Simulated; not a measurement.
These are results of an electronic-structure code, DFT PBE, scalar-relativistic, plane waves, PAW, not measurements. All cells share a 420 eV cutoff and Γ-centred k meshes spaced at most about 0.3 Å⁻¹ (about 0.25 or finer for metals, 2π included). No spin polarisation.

Each guess is relaxed in cell and atoms at zero pressure, on a coarse mesh first where it starts far from rest and then on a converged one. The steps can't lower the symmetry of the start, but it can rise. Energies are static (0 K, no zero-point motion).

Two unrelaxed guesses for InTe4W:

A.

```
In Te W
1.0
     6.32588    0.00000    0.00000
     0.00000    6.32588    0.00000
     0.00000    0.00000    4.86802
In Te W
1 4 1
Direct
  0.00000 0.00000 0.50000
  0.28992 0.00000 0.00000
  0.71008 0.00000 0.00000
  0.00000 0.28992 0.00000
  0.00000 0.71008 0.00000
  0.50000 0.50000 0.00000
```

B.

```
In Te W
1.0
     3.77675    0.00000    0.00000
     0.00000    3.77675    0.00000
     0.00000    0.00000   13.20881
In Te W
1 4 1
Direct
  0.00000 0.00000 0.00000
  0.50000 0.50000 0.17034
  0.00000 0.00000 0.65261
  0.00000 0.00000 0.34739
  0.50000 0.50000 0.82966
  0.50000 0.50000 0.50000
```

Question: Where do they end, and which end is lower?

Answer: B ends lower, by 1.25 eV/atom. A: P4/mmm at 32.5 Å³/atom → P4/mmm at 38.1 Å³/atom; B: P4/mmm at 31.4 Å³/atom → P4/mmm at 29.1 Å³/atom. Counting Te atoms around In and W (those within 1.25 times the shortest such distance or 1.15 times the sum of covalent radii, 1.27 where that leaves under three; a plus sign parts nearer from farther groups; the shortest distance is added where it exceeds 1.18 times the sum of covalent radii), the end of A has In 8 from 3.3 Å, W 8+16 from 4.7 Å and the end of B has In 8 from 3.6 Å, W 8. The end of A holds Te–Te chains (shortest 2.87 Å); in the end of B the shortest Te–Te distance is 3.26 Å, near bonding range too. End of A. Conventional cell: a = 8.858 Å, c = 2.913 Å. In is surrounded by 2 In at 2.91 Å and 8 Te at 3.33 Å; Te is surrounded by 3 Te at 2.87–2.91 Å and 2 In at 3.33 Å; around W lie 2 W at 2.91 Å. End of B. Conventional cell: a = 3.260 Å, c = 16.406 Å. In has 4 In at 3.26 Å and 8 Te at 3.60 Å; around Te on its first site lie 4 Te at 3.26 Å and 4 In at 3.60 Å; W is surrounded by 8 Te at 2.86 Å and 4 W at 3.26 Å; 1 more site not described.

Ends held by symmetry can be saddle points. Even the lowest of the cells shown lies +0.11 eV/atom against the elements. Weakly bound directions are ill-defined at this level, which has no dispersion term (P4/mmm at 29.1 Å³/atom), and this can change margins and order among such cells. Spin–orbit coupling, which can matter for Te and W, is left out. Some types were kept out of the candidates beforehand, so the set may lack a known form.
